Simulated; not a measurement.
# Structure relaxation of B3Pt

All numbers below come from DFT r2SCAN, scalar-relativistic, plane waves, PAW. Cutoff 500 eV, Γ-centred k mesh, Gaussian smearing, no spin polarisation in the final step.

B3Pt was placed on the ReO3 structure type (Pm-3m, No. 221), with Pt in place of Re, B in place of O, at a guessed volume.

```
CELL_PARAMETERS angstrom
3.52361 0.00000 0.00000
0.00000 3.52361 0.00000
0.00000 0.00000 3.52361
ATOMIC_POSITIONS crystal
B 0.50000 0.00000 0.00000
B 0.00000 0.50000 0.00000
B 0.00000 0.00000 0.50000
Pt 0.00000 0.00000 0.00000
```

Cell and atoms relax at zero pressure; the relaxation can't lower the symmetry of the start. After a coarse first stage the cell is made exact in the group found at 0.06 Å.

Energies over the elements count from the elements' standard structures at the same level, with no empirical corrections.

**Question.** Which crystal results?

**Answer.** It keeps Pm-3m (No. 221). The result has the ReO3 structure. Conventional cell: a = 4.094 Å. B has 2 Pt at 2.05 Å; around Pt lie 6 B at 2.05 Å.

Space group Pm-3m (No. 221). a = 4.094 Å, b = 4.094 Å, c = 4.094 Å, α = 90.00°, β = 90.00°, γ = 90.00°
```
atom site symmetry x y z
   B    3d    4/mm.m  0.5000  0.0000  0.0000
  Pt    1a m-3m  0.0000  0.0000  0.0000
```

**Question.** What are its volume, energy, density and gap?

**Answer.** The volume per atom is 17.15 Å³, the density is 5.51 g/cm³ and the energy over the elements is 1.39 eV/atom. The gap on the 12×12×12 mesh is 0 eV (a metal).

The final run used a 12×12×12 mesh on its 4-atom cell and 0.10 eV smearing. For metals, differences of a few meV/atom aren't resolved. Spin–orbit coupling is left out. A structure relaxed within its symmetry needn't be a true minimum. The steps took of the order of 60 core-seconds in all.

Cost: 3 runs of about 0.92 core-minutes in all, on Arm Neoverse V2 (shared hosts).